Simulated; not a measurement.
# Ga₂AsN (ordering on zincblende) by several functionals

All numbers come from an electronic-structure code. No magnetic order and no zero-point or thermal motion; the cell was built from a prototype and may be hypothetical.

The cell is an ordered 8-atom cell of Ga₂AsN on the zincblende lattice (P-4m2); cell and atoms were relaxed with r2SCAN. It is tetragonal, P-4m2 (No. 115); a = 3.633 Å, c = 9.878 Å in the conventional setting, 16.30 Å³ an atom. N is surrounded by 4 Ga at 2.03–2.07 Å; Ga is surrounded by 4 N at 2.03 Å; Ga is surrounded by 2 N at 2.07 Å and 2 As at 2.37 Å; As is surrounded by 4 Ga at 2.36–2.37 Å; Ga is surrounded by 4 As at 2.36 Å.

```
N Ga As
1.0
     3.63321    0.00000    0.00000
     0.00000    3.63321    0.00000
     0.00000    0.00000    9.87788
N Ga As
2 4 2
Direct
  0.50000 0.00000 0.09186
  0.00000 0.50000 0.90814
  0.50000 0.50000 0.00000
  0.00000 0.00000 0.80753
  0.50000 0.50000 0.50000
  0.00000 0.00000 0.19247
  0.50000 0.00000 0.65303
  0.00000 0.50000 0.34697
```

Relaxed lattice by functional, symmetry kept:

| functional | k mesh | a (Å) | c (Å) | volume (Å³/atom) |
| --- | --- | --- | --- | --- |
| PBE | 6×6×4 | 3.673 | 10.051 | 16.95 |
| r2SCAN | 6×6×2 | 3.633 | 9.878 | 16.30 |

On this one geometry the levels give:
```tsv
level	k mesh	gap (eV)	kind	edges	least direct gap (eV)	rough cost
PBE	8×8×4	0	–	–	–	80 core-seconds
PBE+SOC	8×8×4	0.05	indirect	Γ–Z (0.50) → Γ–Z (0.10)	0.16	7 core-minutes
r2SCAN	8×8×4	0.16	direct	Γ	0.16	110 core-seconds
HSE06	4×4×2	0.62	direct	Γ	0.62	6 core-minutes
```
All runs use a smearing of 0.02 eV.
Wave cutoffs: 420 eV, 500 eV (r2SCAN).
Points off the special ones are mesh points or PBE's searched band edges, reused at the other levels. Gaps under 0.1 eV (PBE+SOC) can't be told from a closed one: the bands may be in normal order or already inverted, which a gap's size doesn't show.
Costs come from shared machines and give only the order; PBE's includes the band path. The runs had 4 threads of Arm Neoverse V1 (shared host).

With HSE06 the gap is 0.62 eV and direct, at Γ. The PBE+SOC gap is indirect, 0.05 eV (Γ–Z (0.50 of the way from Γ) to Γ–Z (0.10 of the way from Γ)), below the direct gap of 0.16 eV at Γ–Z (0.10 of the way from Γ). (With 0.02 eV of smearing so small a gap leaves both edges partly filled, and it could close between the points sampled.) With so small a gap spin-orbit coupling can invert the bands, which the size of the gap doesn't show: the edges may have crossed and parted again.

The levels disagree on the kind of gap: direct with r2SCAN, HSE06; indirect with PBE+SOC; zero gap with PBE.

Only the levels marked +SOC include spin-orbit coupling.

The meshes of the hybrids are coarse, so their gaps aren't converged to the digits shown.
